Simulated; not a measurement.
Method: DFT PBE, scalar-relativistic, plane waves, PAW. Cutoff 420 eV, Γ-centred meshes of about 0.25 Å⁻¹ or finer for metals and 0.3 Å⁻¹ for insulators (2π included), Gaussian smearing. No spin polarisation.

All energies are static (0 K, no zero-point motion).

Compare these two cells of SnGe, each relaxed at this level.

A.

```
Sn Ge
1.0
     4.38042    0.00000    0.00000
    -2.19021    3.79356    0.00000
     0.00000    0.00000    7.20908
Sn Ge
2 2
Direct
  0.33333 0.66667 0.00019
  0.66667 0.33333 0.50019
  0.66667 0.33333 0.87481
  0.33333 0.66667 0.37481
```

B.

```
Sn Ge
1.0
     2.19806    1.26905    7.18296
    -2.19806    1.26905    7.18296
     0.00000   -2.53810    7.18296
Sn Ge
2 2
Direct
  0.43313 0.43313 0.43313
  0.56687 0.56687 0.56687
  0.05798 0.05798 0.05798
  0.94202 0.94202 0.94202
```

Question: Which form is favoured at zero pressure, and by what margin per atom?

Answer: B is lower, by 18 meV/atom. A has the wurtzite type, space group P6_3mc (No. 186), 29.9 Å³/atom and no gap on its mesh; B has Sn and Ge ordered on diamond sites, space group R-3m (No. 166), 30.1 Å³/atom and no gap. Counting Ge atoms around Sn (those within 1.25 times the shortest such distance or 1.15 times the sum of covalent radii), A has Sn 4 and B has Sn 3. In A, around Sn lie 4 Ge at 2.69–2.70 Å; Ge has 4 Sn at 2.69–2.70 Å. In B, around Sn lie 3 Ge at 2.69 Å and 1 Sn at 2.88 Å; around Ge lie 1 Ge at 2.50 Å and 3 Sn at 2.69 Å. Both come from trial cells of a structure search.

The zero gap of P6_3mc, R-3m may come from the functional, which often closes small gaps. With atoms moved at random, B came back. A had no clear such test and can be a saddle point.

Wall time of the runs, where recorded: PBE cell relaxation (2 runs, 4 atoms), 2.4 to 3.7 min each on one thread; PBE phonon run, 51 min on 3 threads. They ran on Intel Xeon at 2.7 GHz. Launch command of the longest: `dft run input.yaml --threads 3 --pin off --max-ram 7680MiB --backend cpu --events-out ev --progress --plain --runs-dir out`. The times give a sense of scale, and aren't a controlled comparison. The hosts were shared, and the program was a development build.
